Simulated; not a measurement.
Computed with DFT PBE, scalar-relativistic, plane waves, PAW. Settings: cutoff 420 eV, Γ-centred meshes spaced at most about 0.3 Å⁻¹, and about 0.25 Å⁻¹ or finer for metals (2π included), Gaussian smearing. No spin polarisation.

Temperature and zero-point effects are left out.

Two relaxed structures of Ta₄W:

A. Space group I4/m (No. 87), tetragonal, a = 6.183 Å, c = 4.748 Å. Around Ta lie 1 W at 2.69 Å, 3 Ta at 2.80–2.82 Å, 6 Ta at 3.00–3.09 Å and 2 W at 3.10 Å; around W lie 4 Ta at 2.69 Å and 8 Ta at 3.10 Å.

B. Space group I4/mmm (No. 139), tetragonal, a = 3.279 Å, c = 16.540 Å. Ta on its first site has 4 W at 2.81 Å, 4 Ta at 2.88 Å and 6 Ta at 3.18–3.38 Å; around Ta on its second site lie 8 Ta at 2.86–2.88 Å, 5 Ta at 3.28–3.38 Å and 1 W at 3.30 Å; W is surrounded by 8 Ta at 2.81 Å, 4 W at 3.28 Å and 2 Ta at 3.30 Å.

**Question.** Which would you expect to be lower, and how large is the difference?

**Answer.** B is lower, by 206 meV/atom. A has space group I4/m (No. 87), 18.2 Å³/atom and no gap on its mesh; B has Ta and W ordered on bcc sites, space group I4/mmm (No. 139), 17.8 Å³/atom and no gap. Counting all near atoms (those within 1.25 times the shortest distance at each site; a plus sign parts nearer from farther groups), A has Ta 12, W 4+8 and B has Ta 8+6, W 8+6. Both come from invented guesses. The lowest form computed isn't among them: it has Ta and W ordered on bcc sites, space group R-3m (No. 166), 17.8 Å³/atom and lies 8 meV/atom below the best shown.

These runs have no spin–orbit coupling, which can matter for Ta and W. Cells relaxed within their symmetry can be saddle points. Some structure types and database cells were kept out of the candidates from the start, so a known form may be missing.
